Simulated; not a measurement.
An input:

```yaml
crystal:
  lattice:
    - [3.0176920319, 0.0, 0.0]
    - [-1.5088460159, 2.6133979605, 0.0]
    - [0.0, 0.0, 11.4332383534]
  atoms:
    - { symbol: As, position: [1.0, 0.0, 0.0] }
    - { symbol: As, position: [1.0, 0.0, 0.5] }
    - { symbol: As, position: [0.3333333333, 0.6666666667, 0.25] }
    - { symbol: As, position: [0.6666666667, 0.3333333333, 0.75] }
hamiltonian:
  xc: blyp
  pseudopotentials:
    kind: paw
    paw:
      As: "pseudopotentials/As.paw"
basis:
  ecutwfc: 420
  fft_grid_basis: typed
kpoints:
  mp_grid: { grid: [14, 14, 4], shift: [0, 0, 0] }
magnetization:
  spin_polarized: false
scf:
  occupations: { method: fermi_dirac, width: 0.1 }
  lower_state_search: "off"
output:
  stress: true
  write_density: true
  write_potential: true
  elf: true
  volumetric_format: npy
```

Terminal output

```
Engine: dft, aarch64-unknown-linux-gnu
Pseudopotentials: kind: paw
Pseudopotential: As, paw, valence charge 15, recommended cutoff 420 eV (normal) 
Functional definition: BLYP
  parameter beta = 0.0042
  parameter a = 0.04918
  parameter b = 0.132
  parameter c = 0.2533
  parameter d = 0.349
  exchange = b88_x(beta = beta)
  correlation = lyp_c(a = a, b = b, c = c, d = d)
Crystal: 4 atoms, lattice volume = 90.167 Å³
Basis set: ecut = 420 eV, 1719 PW (Γ), exchange–correlation on 48×48×160 points (8 copies of the dense FFT grid, shifted against one another)
Bands: 36, of which v1, the nominal top of the filled ones, is band 30 counted from 1 (29 counted from 0)
Symmetry: 24 space group operations
Space group: P63/mmc (ITA 194), of the structure as read, at distance tolerance 4.5e-5 Å
k-points: 72 of 784
Non-local potential: As, projectors of the file, l = 0: 2, l = 1: 2, l = 2: 3, l = 3: 1
PAW form: soft (Blöchl's): semilocal exchange-correlation on the pseudo side does not see the compensation charge
PAW frozen core: As, regenerated for the run's functional, and the local potential with it (the file was generated under x = pbe(κ = 0.804, μ = 0.2195149727645171), c = pbe(β = 0.06672455060314922))
PAW one-centre angular grid: As, 590 points (default); XC on 64 Gauss nodes
Initial density: superposition of atomic densities (neutral atoms: chi_scale 0, normalization atom), corrected by the library's trained network
Initial wavefunctions: pseudopotential atomic-orbital guess
Functional: x = b88, c = lyp
SCF iter   1: F=—  HF=-19464.138246 eV  |F-HF|=—  |Δ(HF+E_count)|=         —  Δρ=8.20e-3  dr2=6.50e-2  ethr=1.77e-3  ⟨swp⟩=5.7  Hψ=9157  notcnv=0
SCF iter   2: F=—  HF=-19464.122548 eV  |F-HF|=—  |Δ(HF+E_count)|=   1.57e-2  Δρ=5.24e-3  dr2=2.84e-2  ethr=1.08e-4  ⟨swp⟩=1.0  Hψ=3168  notcnv=0
SCF iter   3: F=—  HF=-19464.113907 eV  |F-HF|=—  |Δ(HF+E_count)|=   8.64e-3  Δρ=1.24e-3  dr2=1.26e-3  ethr=4.74e-5  ⟨swp⟩=3.0  Hψ=4811  notcnv=0
SCF iter   4: F=—  HF=-19464.112718 eV  |F-HF|=—  |Δ(HF+E_count)|=   1.19e-3  Δρ=7.92e-4  dr2=3.16e-4  ethr=2.10e-6  ⟨swp⟩=2.0  Hψ=4725  notcnv=0
SCF iter   5: F=—  HF=-19464.112747 eV  |F-HF|=—  |Δ(HF+E_count)|=   2.83e-5  Δρ=1.45e-4  dr2=1.47e-5  ethr=5.27e-7  ⟨swp⟩=2.0  Hψ=4728  notcnv=0
SCF iter   6: F=—  HF=-19464.112742 eV  |F-HF|=—  |Δ(HF+E_count)|=   4.32e-6  Δρ=5.64e-5  dr2=4.78e-6  ethr=2.45e-8  ⟨swp⟩=2.0  Hψ=4728  notcnv=0
SCF iter   7: F=—  HF=-19464.112743 eV  |F-HF|=—  |Δ(HF+E_count)|=   5.88e-7  Δρ=2.91e-5  dr2=1.07e-6  ethr=7.96e-9  ⟨swp⟩=2.0  Hψ=4726  notcnv=0
SCF iter   8: F=-19464.112743 eV  HF=-19464.112743 eV  |F-HF|=1.74e-8  |Δ(HF+E_count)|=   5.09e-7  Δρ=8.92e-6  dr2=9.75e-8  ethr=1.67e-10  ⟨swp⟩=5.7  Hψ=16832  notcnv=0
SCF 1 converged in 8 iterations: F = -19464.112743 eV  dr2 = 9.75e-8
SCF converged after 8 iterations
Free energy (F): -19464.112743 eV
Harris-Foulkes:  -19464.112743 eV  (|F-HF|=1.74e-8)
Internal energy: -19464.020625 eV  (E = F + TS)
E sigma→0 (E₀):  -19464.066684 eV
Entropy (-TS):   -0.092118 eV (-23.029 meV/atom)
Fermi energy:    10.157375 eV
--- Per-component energies (eV) ---
  E_band       = -949.807058
  E_kinetic    = 404.686139
  E_local      = -6467.087205  (includes V_loc(G=0)·N_el)
  E_nonlocal   = -2694.946502
  E_hartree    = 3586.688843
  E_xc         = -308.541616
  E_vxc        = -304.279940  (∫ρ·V_xc dr)
  E_paw        = -7384.295581  (= ΣΔE_a)
  E_vpaw       = 938.435903  (= ΣTr[D̂ρ^β])
  E_aug_tail   = 0.000027  (compensation charges beyond the density's cutoff)
  E_ewald      = -6601.307209
  E_core_change = 0.782478  (= ΣΔE_core)
  E_smearing   = -0.092118  (= −TS)
  E_closure    = -0.000000  (closes the sum)
  Σ components = -19464.112743   (vs F -19464.112743, Δ=0.00e0)
--- Stress (GPa, compression-positive) ---
       -2.149287       0.000000      -0.000000
        0.000000      -2.149287       0.000000
       -0.000000       0.000000      -2.052726
  P = ⅓ Tr σ = -2.1171 GPa (-21.171 kbar)
--- Band table (eV; the first three rows and the last of 72) ---
  k-point 0: bands = ["-25.9935", "-25.9935", "-25.9935", "-25.9935", "-25.9735", "-25.9735", "-25.9733", "-25.9733", "-25.9723", "-25.9720", "-25.9582", "-25.9582", "-25.9577", "-25.9577", "-25.9517", "-25.9514", "-25.9375", "-25.9375", "-25.9371", "-25.9371", "-3.6437", "-2.8027", "-2.7819", "-1.4786", "4.6525", "7.9724", "7.9836", "12.6938", "14.7056", "14.7056", "15.0646", "15.0646", "15.0703", "15.0703", "15.4779", "15.4779"]
  k-point 1: bands = ["-25.9935", "-25.9935", "-25.9935", "-25.9935", "-25.9735", "-25.9735", "-25.9733", "-25.9733", "-25.9723", "-25.9720", "-25.9581", "-25.9581", "-25.9578", "-25.9578", "-25.9517", "-25.9514", "-25.9375", "-25.9375", "-25.9372", "-25.9372", "-3.5874", "-3.1506", "-2.3745", "-1.6124", "4.9154", "6.6952", "9.4000", "12.1235", "14.7318", "14.7318", "14.9242", "14.9242", "15.2177", "15.2177", "15.4444", "15.4444"]
  k-point 2: bands = ["-25.9935", "-25.9935", "-25.9935", "-25.9935", "-25.9734", "-25.9734", "-25.9734", "-25.9734", "-25.9721", "-25.9721", "-25.9580", "-25.9580", "-25.9580", "-25.9580", "-25.9515", "-25.9515", "-25.9373", "-25.9373", "-25.9373", "-25.9373", "-3.4206", "-3.4206", "-1.9508", "-1.9508", "5.6385", "5.6385", "10.8551", "10.8551", "14.8075", "14.8075", "14.8075", "14.8075", "15.3514", "15.3514", "15.3514", "15.3514"]
  k-point 71: bands = ["-25.9811", "-25.9811", "-25.9744", "-25.9744", "-25.9684", "-25.9684", "-25.9662", "-25.9662", "-25.9611", "-25.9611", "-25.9553", "-25.9553", "-25.9533", "-25.9533", "-25.9459", "-25.9459", "-25.9441", "-25.9441", "-25.9319", "-25.9319", "1.0034", "1.0034", "1.2380", "1.2380", "6.2176", "6.2176", "6.8202", "6.8202", "7.3442", "7.3442", "8.0952", "8.0952", "10.6973", "10.6973", "11.2673", "11.2673"]
```

Time and hardware: the BLYP equation of state behind this (4 atoms in its input) needed 8.2 s (wall time) on 2 threads of Arm Neoverse V1. The host was shared, so the time is rough. The program was a development build.
